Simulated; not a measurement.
The calculation used DFT PBE, scalar-relativistic, plane waves, PAW. Several structures of Ti₃Te₃Mo₂ were relaxed, and the powder pattern of one of them was computed from 10° to 70° in 2θ (λ = 1.5406 Å; lines under 1 % are left out).

Cu Kα1 powder pattern (kinematic, no thermal factors).
2θ (°) (relative intensity): 13.90 (5), 25.26 (7), 28.02 (49), 28.95 (2), 35.27 (2), 37.35 (2), 38.08 (100), 49.57 (28), 51.87 (9), 56.44 (5), 57.91 (6), 59.98 (11), 64.17 (20)

Problem. Which structure gives it?
A.

```cif
data_structure
_symmetry_space_group_name_H-M 'P-62m'
_symmetry_Int_Tables_number 189
_cell_length_a 7.4686
_cell_length_b 7.4686
_cell_length_c 3.4575
_cell_angle_alpha 90.000
_cell_angle_beta 90.000
_cell_angle_gamma 120.000
_cell_volume 167.02
loop_
_atom_site_label
_atom_site_type_symbol
_atom_site_symmetry_multiplicity
_atom_site_Wyckoff_symbol
_atom_site_fract_x
_atom_site_fract_y
_atom_site_fract_z
_atom_site_occupancy
Ti1 Ti 3 g 0.44048 0.00000 0.50000 1
Te1 Te 3 f 0.73407 0.00000 0.00000 1
Mo1 Mo 2 c 0.33333 0.66667 0.00000 1
```

B.

```cif
data_structure
_symmetry_space_group_name_H-M 'R32:H'
_symmetry_Int_Tables_number 155
_cell_length_a 7.2535
_cell_length_b 7.2535
_cell_length_c 9.9610
_cell_angle_alpha 90.000
_cell_angle_beta 90.000
_cell_angle_gamma 120.000
_cell_volume 453.87
loop_
_atom_site_label
_atom_site_type_symbol
_atom_site_symmetry_multiplicity
_atom_site_Wyckoff_symbol
_atom_site_fract_x
_atom_site_fract_y
_atom_site_fract_z
_atom_site_occupancy
Ti1 Ti 9 d 0.25074 0.25074 0.00000 1
Te1 Te 9 e 0.04861 0.38194 0.16667 1
Mo1 Mo 6 c 0.33333 0.66667 0.39307 1
```

C.

```cif
data_structure
_symmetry_space_group_name_H-M 'P-6m2'
_symmetry_Int_Tables_number 187
_cell_length_a 7.3493
_cell_length_b 7.3493
_cell_length_c 3.5225
_cell_angle_alpha 90.000
_cell_angle_beta 90.000
_cell_angle_gamma 120.000
_cell_volume 164.77
loop_
_atom_site_label
_atom_site_type_symbol
_atom_site_symmetry_multiplicity
_atom_site_Wyckoff_symbol
_atom_site_fract_x
_atom_site_fract_y
_atom_site_fract_z
_atom_site_occupancy
Ti1 Ti 3 k 0.96675 0.48338 0.50000 1
Te1 Te 3 j 0.66473 0.83236 0.00000 1
Mo1 Mo 1 b 0.00000 0.00000 0.50000 1
Mo2 Mo 1 e 0.66667 0.33333 0.00000 1
```

Solution. C. Its strongest line, at 2θ = 38.08°, has d = λ/(2 sin θ) = 2.361 Å and is the (2 0 1) reflection of the conventional P-6m2 cell with a = 7.349 Å, c = 3.523 Å. The others have their strongest lines at 35.4° (A); 36.7° (B).

The cells needn't be stable.
